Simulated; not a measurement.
# Structure optimisation: hafnium, fcc

Level of theory: DFT, LDA (PW92), plane waves (420 eV) with PAW, scalar-relativistic. (PAW data from PBE, frozen cores regenerated.)

k-point mesh 12×12×12, Fermi-Dirac smearing 0.1 eV, no spin polarisation. Cell and atoms relax.

Starting structure:

```
CELL_PARAMETERS angstrom
0.00000 2.23672 2.23672
2.23672 0.00000 2.23672
2.23672 2.23672 0.00000
ATOMIC_POSITIONS crystal
Hf 0.00000 0.00000 0.00000
```

Q: The pressure at the start is -7.6 GPa. By how much does the volume change?

A: From 22.38 to 20.73 Å³ per atom, -7.4 %. The final cell has a = 4.361 Å.

Q: How much energy does the relaxation gain?

A: 41.6 meV per atom.

The run behind this took 3.7 s (wall time) on 2 threads (processor not recorded). The program was a development build.
